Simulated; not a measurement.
## CaCdO4: reading a single point

```
CELL_PARAMETERS angstrom
5.24596 0.00284 -0.00191
0.00331 6.11057 0.00668
-0.14217 0.00570 5.27912
ATOMIC_POSITIONS crystal
Ca 0.99042 0.16679 0.24807
Ca 0.00773 0.81510 0.74563
Cd 0.49633 0.30639 0.76006
Cd 0.49609 0.69797 0.24114
O 0.23565 0.38559 0.37540
O 0.75495 0.37452 0.12206
O 0.76026 0.62509 0.61867
O 0.24763 0.63146 0.88196
O 0.19174 0.09262 0.93692
O 0.78867 0.09192 0.53522
O 0.80754 0.90360 0.05338
O 0.19046 0.91040 0.46004
```

Method: r2SCAN, no spin polarisation; PAW, plane waves to 500 eV, 4×3×4 (shifted by 0, 0, 0.5 steps) mesh, fermi-dirac occupations (width 0.1 eV), atoms fixed.

(1) Where is the largest force?

(2) Describe some of the short contacts.

(3) Is there a gap?

(4) What is the formation energy?

Origin: a known structure type with other elements, at an estimated volume, so it need not be a known compound. Caveats: many states at the Fermi level without spin polarisation, so a magnetic state may lie lower; the k mesh is coarse if the cell is a metal; atoms or cell far from equilibrium.

Results:

(1) The largest is on O8: 7.58 eV/Å, components (5.38, -4.41, 3.00). It makes 177° with the line to a nearest neighbour, Ca2 at 1.82 Å, pointing away from it.

(2) Ca–O at 1.82 Å: least valence density 0.96 e/Å³ and ELF 0.22 there. Cd–O at 2.28 Å: least valence density 0.39 e/Å³ and ELF 0.14 there. These are pseudo-fields; inside the PAW spheres they differ from the all-electron ones.

(3) It is a metal, with about 22 states/eV a cell as the mean within 0.25 eV of the Fermi level, mostly O p (95 %).

(4) 0.14 eV an atom against the elements' usual phases (free molecules for gases, crystals otherwise, with no correction for O₂ or N₂), so at this geometry it isn't bound against them. Relaxing would lower it.

Cost: the run behind this (12 atoms in its input) took 48 s of wall time on one thread (processor not recorded). The program was a development build.
